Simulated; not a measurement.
An input:

```yaml
crystal:
  lattice:
    - [2.7393806551, 0.0, 0.0]
    - [-1.3696903275, 2.3723732379, 0.0]
    - [0.0, 0.0, 4.3138178725]
  atoms:
    - { symbol: Os, position: [0.3333333333, 0.6666666667, 0.25] }
    - { symbol: Os, position: [0.6666666667, 0.3333333333, 0.75] }
hamiltonian:
  xc: r2scan
  pseudopotentials:
    kind: paw
    paw:
      Os: "pseudopotentials/Os.paw"
basis:
  ecutwfc: 500
  fft_grid_basis: typed
kpoints:
  mp_grid: { grid: [13, 13, 7], shift: [0, 0, 0] }
magnetization:
  spin_polarized: false
scf:
  occupations: { method: fermi_dirac, width: 0.03 }
  lower_state_search: "off"
output:
  stress: true
```

and its output:

```
Engine: dft, aarch64-unknown-linux-gnu
Pseudopotentials: kind: paw
Pseudopotential: Os, paw, valence charge 16, recommended cutoff 500 eV (meta_gga) 
Functional definition: r2SCAN
  parameter k0 = 0.174
  parameter k1 = 0.065
  parameter a1 = 4.9479
  exchange = r2scan_x(k0 = k0, k1 = k1, a1 = a1)
  correlation = r2scan_c
Crystal: 2 atoms, lattice volume = 28.035 Å³
Basis set: ecut = 500 eV, 687 PW (Γ), exchange–correlation on 80×80×128 points (64 copies of the dense FFT grid, shifted against one another)
Bands: 20, of which v1, the nominal top of the filled ones, is band 16 counted from 1 (15 counted from 0)
Symmetry: 24 space group operations
Space group: P63/mmc (ITA 194), of the structure as read, at distance tolerance 3.0e-5 Å
k-points: 84 of 1183
Non-local potential: Os, projectors of the file, l = 0: 3, l = 1: 2, l = 2: 2, l = 3: 1
PAW form: soft (Blöchl's): semilocal exchange-correlation on the pseudo side does not see the compensation charge
PAW frozen core: Os, regenerated for the run's functional (the file was generated under x = pbe(κ = 0.804, μ = 0.2195149727645171), c = pbe(β = 0.06672455060314922))
PAW one-centre angular grid: Os, 590 points (default); XC on 160 Gauss nodes
Initial density: superposition of atomic densities (neutral atoms: chi_scale 0, normalization atom), corrected by the library's trained network
Initial wavefunctions: pseudopotential atomic-orbital guess
Functional: x = r2scan, c = r2scan; τ floored in thin density (d = 2e-4 eV/Å³)
SCF iter   1: F=-22795.263415 eV  HF=-22795.208984 eV  |F-HF|=5.44e-2  |Δ(HF+E_count)|=         —  Δρ=1.07e-2  dr2=6.25e-3  dr2_τ=3.91e-2  ethr=1.77e-3  ⟨swp⟩=5.2  Hψ=7175  notcnv=0
SCF iter   2: F=-22795.265911 eV  HF=-22795.261430 eV  |F-HF|=4.48e-3  |Δ(HF+E_count)|=   5.24e-2  Δρ=5.88e-3  dr2=1.92e-3  dr2_τ=5.03e-4  ethr=1.95e-5  ⟨swp⟩=2.0  Hψ=3682  notcnv=0  defer=14
SCF iter   3: F=-22795.266669 eV  HF=-22795.266576 eV  |F-HF|=9.35e-5  |Δ(HF+E_count)|=   5.15e-3  Δρ=4.91e-4  dr2=5.38e-5  dr2_τ=1.22e-5  ethr=5.99e-6  ⟨swp⟩=2.9  Hψ=3504  notcnv=0  defer=14
SCF iter   4: F=-22795.266682 eV  HF=-22795.266656 eV  |F-HF|=2.63e-5  |Δ(HF+E_count)|=   8.02e-5  Δρ=2.54e-4  dr2=1.18e-5  dr2_τ=8.18e-7  ethr=1.68e-7  ⟨swp⟩=2.0  Hψ=2342  notcnv=0  defer=14
SCF iter   5: F=-22795.266689 eV  HF=-22795.266689 eV  |F-HF|=6.53e-7  |Δ(HF+E_count)|=   3.30e-5  Δρ=4.23e-5  dr2=3.22e-7  dr2_τ=1.81e-8  ethr=3.70e-8  ⟨swp⟩=2.0  Hψ=2351  notcnv=0  defer=14
SCF iter   6: F=-22795.266690 eV  HF=-22795.266690 eV  |F-HF|=3.03e-9  |Δ(HF+E_count)|=   8.82e-7  Δρ=7.62e-6  dr2=1.02e-8  dr2_τ=2.68e-9  ethr=3.13e-10  ⟨swp⟩=4.9  Hψ=6296  notcnv=0
SCF 1 converged in 6 iterations: F = -22795.266690 eV  dr2 = 1.02e-8
SCF converged after 6 iterations
Free energy (F): -22795.266690 eV
Harris-Foulkes:  -22795.266690 eV  (|F-HF|=3.03e-9)
Internal energy: -22795.263462 eV  (E = F + TS)
E sigma→0 (E₀):  -22795.265076 eV
Entropy (-TS):   -0.003228 eV (-1.614 meV/atom)
Fermi energy:    25.817802 eV
--- Per-component energies (eV) ---
  E_band       = -165.752817
  E_kinetic    = 1126.125050
  E_local      = -1574.000861  (includes V_loc(G=0)·N_el)
  E_nonlocal   = -2.768897
  E_hartree    = 655.067917
  E_xc         = -506.070952
  E_vxc        = -628.586071  (∫ρ·V_xc dr)
  E_paw        = -18078.079895  (= ΣΔE_a)
  E_vpaw       = -433.366836  (= ΣTr[D̂ρ^β])
  E_aug_tail   = -0.000300  (compensation charges beyond the density's cutoff)
  E_vtau       = 36.712607  (kinetic-family band-sum trace: ∫τ·v_τ [+ j·A + Jᵃ·Aᵃ] dr)
  E_ewald      = -4414.765499
  E_core_change = -0.770026  (= ΣΔE_core)
  E_smearing   = -0.003228  (= −TS)
  E_closure    = 0.000000  (closes the sum)
  Σ components = -22795.266690   (vs F -22795.266690, Δ=0.00e0)
--- Stress (GPa, compression-positive) ---
       -0.216576       0.000000       0.000000
        0.000000      -0.216576      -0.000000
        0.000000      -0.000000      -0.273473
  P = ⅓ Tr σ = -0.2355 GPa (-2.355 kbar)
```

Command:

```sh
dft run input.yaml --threads 2 --pin off --max-ram 5120MiB --backend cpu --events-out ev --progress --plain --runs-dir out
```

On 2 threads of Arm Neoverse V2 (shared host) this took about 2.4 s of wall time and 4.6 s of CPU time, with 0.35 GiB at the peak.
